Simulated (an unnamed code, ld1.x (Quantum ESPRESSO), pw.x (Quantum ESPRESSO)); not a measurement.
Cr: does the PAW potential hold in the solid?

| Property | Result |
| --- | --- |
| Element | Cr |
| Generator | ld1.x (Quantum ESPRESSO) 7.5 |
| Type | PAW |
| Functional | PBEsol |
| Relativity | scalar-relativistic |
| Frozen core | [Ne] 3s2 |
| Valence charge | 12 |
| Reference configuration | 3p6 3d4 4s2 4p0 |
| Partial waves | 4s (bound): rcut 2.05, rcutus 2.65 bohr; 4s channel at 2.75 Ry: rcut 2.05, rcutus 2.65 bohr; 3p (bound): rcut 1.30, rcutus 1.40 bohr; 4p (bound, empty): rcut 1.30, rcutus 1.40 bohr; 3d (bound): rcut 1.30, rcutus 1.55 bohr; 3d channel at 0.55 Ry: rcut 1.30, rcutus 1.55 bohr |
| Local potential | all-electron potential smoothed inside 2.30 bohr (lloc = -2) |
| Core correction | a·sin(br)/r model core, default radius (core density twice the valence density) |
| Augmentation charge | PSQ, inside the norm-conserving radii |

Atomic tests: cutoffs needed: 45 Ry and 80 Ry (the cutoffs (Ry, on a coarse ladder) from which the occupation-weighted sum of valence levels, in a spherical-Bessel basis at the reference potential, stays within 10 and 1 mRy of its value at 400 Ry); ghost test: no extra level below or beside the all-electron valence levels (s, p, d, f tested) (spherical-Bessel basis up to 400 Ry, 20 bohr box); configuration tests: 1 of 7 tests not solved or not reliable.

Crystal test: bcc Cr in pw.x 7.5, no spin, 16³ k-points, Fermi–Dirac smearing 0.01 Ry, cutoffs 100/800 Ry. The reference is all-electron LAPW (unnamed code) with the same functional, mesh and smearing; V0 and B0 come from Birch–Murnaghan fits to the pressures at five volumes. Errors are pseudo minus all-electron; Δ is the rms difference of the E(V) curves that follow from these fits, minima aligned, over ±6 % about the mean V0. Mesh and smearing are coarse, so the numbers serve the comparison and aren't converged zero-temperature values; the lattice is a test structure that the element need not adopt. Spin polarisation and strong correlation are left out, which matters for this element.

All-electron: a0 = 2.815 Å (V0 = 11.15 Å³/atom), B0 = 280.5 GPa.

Problem. How far does the potential miss the all-electron equation of state?

Solution. mean pressure error (GPa): +4.75; a0 (Å): 2.830; a0 error (%): +0.55; B0 error (%): -1.5; Δ (meV/atom): 11.3. The largest radius (2.65 bohr) exceeds half the bond length (2.31 bohr), so the spheres overlap, which is one possible source of error among others. This is a poor potential for the solid. Atomic configuration tests: 1 of 7 tests not solved or not reliable.

```json
{"V (Å³/atom)": "10.618", "P all-electron (GPa)": "15.28", "P pseudo (GPa)": "20.93"}
{"V (Å³/atom)": "10.898", "P all-electron (GPa)": "6.82", "P pseudo (GPa)": "11.93"}
{"V (Å³/atom)": "11.177", "P all-electron (GPa)": "-0.61", "P pseudo (GPa)": "4.12"}
{"V (Å³/atom)": "11.456", "P all-electron (GPa)": "-7.12", "P pseudo (GPa)": "-2.88"}
{"V (Å³/atom)": "11.736", "P all-electron (GPa)": "-12.84", "P pseudo (GPa)": "-8.81"}
```

Problem. At the middle volume, how do free energy and pressure move when the wave cutoff is lowered (ecutrho held at 800 Ry)?

Solution.

| cutoff (Ry) | shift of F (meV/atom) | shift of P (GPa) |
| --- | --- | --- |
| 45 | +256.0 | -7.29 |
| 60 | +58.2 | -3.85 |
| 80 | +6.1 | +0.38 |

Input at the middle volume:

```
&control
  calculation='scf', prefix='x', pseudo_dir='./', outdir='./tmp', tstress=.true., disk_io='low'
/
&system
  ibrav=0, nat=1, ntyp=1, ecutwfc=100, ecutrho=800, nbnd=14,
  occupations='smearing', smearing='fd', degauss=0.01
/
&electrons
  conv_thr=1e-09, mixing_beta=0.4, electron_maxstep=70
/
ATOMIC_SPECIES
Cr 1.0 Cr.UPF
CELL_PARAMETERS angstrom
  -1.40849428 1.40849428 1.40849428
  1.40849428 -1.40849428 1.40849428
  1.40849428 1.40849428 -1.40849428
ATOMIC_POSITIONS crystal
Cr 0.0000 0.0000 0.0000
K_POINTS automatic
16 16 16 0 0 0
```

```bash
pw.x < Cr.scf.in > Cr.scf.out
```

Lines of the output:

```
Message from routine setup:
     using ibrav=0 with symmetry is DISCOURAGED, use correct ibrav instead
     lattice parameter (alat)  =       4.6101  a.u.
     unit-cell volume          =      75.4261 (a.u.)^3
     number of electrons       =        12.00
     number of Kohn-Sham states=           14
     kinetic-energy cutoff     =     100.0000  Ry
     charge density cutoff     =     800.0000  Ry
     scf convergence threshold =      1.0E-09
     Exchange-correlation= SLA  PW   PSX  PSC
     number of k points=   145  Fermi-Dirac smearing, width (Ry)=  0.0100
     iteration #  1     ecut=   100.00 Ry     beta= 0.40
     total energy              =    -196.26954793 Ry
     estimated scf accuracy    <       0.12369560 Ry
     iteration #  2     ecut=   100.00 Ry     beta= 0.40
     total energy              =    -196.29639410 Ry
     estimated scf accuracy    <       0.00494276 Ry
     iteration #  3     ecut=   100.00 Ry     beta= 0.40
     total energy              =    -196.29733466 Ry
     estimated scf accuracy    <       0.00087892 Ry
     iteration #  4     ecut=   100.00 Ry     beta= 0.40
     total energy              =    -196.29734554 Ry
     estimated scf accuracy    <       0.00000383 Ry
     iteration #  5     ecut=   100.00 Ry     beta= 0.40
     total energy              =    -196.29734765 Ry
     estimated scf accuracy    <       0.00000008 Ry
     iteration #  6     ecut=   100.00 Ry     beta= 0.40
     total energy              =    -196.29734770 Ry
     estimated scf accuracy    <       0.00000005 Ry
     iteration #  7     ecut=   100.00 Ry     beta= 0.40
     total energy              =    -196.29734770 Ry
     estimated scf accuracy    <          7.5E-09 Ry
     iteration #  8     ecut=   100.00 Ry     beta= 0.40
     the Fermi energy is    18.6493 ev
!    total energy              =    -196.29734770 Ry
     estimated scf accuracy    <          1.3E-10 Ry
     smearing contrib. (-TS)   =      -0.00319200 Ry
     The total energy is F=E-TS. E is the sum of the following terms:
     one-electron contribution =     -25.60599534 Ry
     hartree contribution      =      23.35046016 Ry
     xc contribution           =     -30.02014592 Ry
     ewald contribution        =     -98.44381993 Ry
     one-center paw contrib.   =     -65.57465467 Ry
     convergence has been achieved in   8 iterations
          total   stress  (Ry/bohr**3)                   (kbar)     P=       41.22
```

The run at the middle volume (145 k-points, 8 iterations) took about 34 s on one core of a shared host (Neoverse-V1, 32 threads, 247 GiB, load 20).
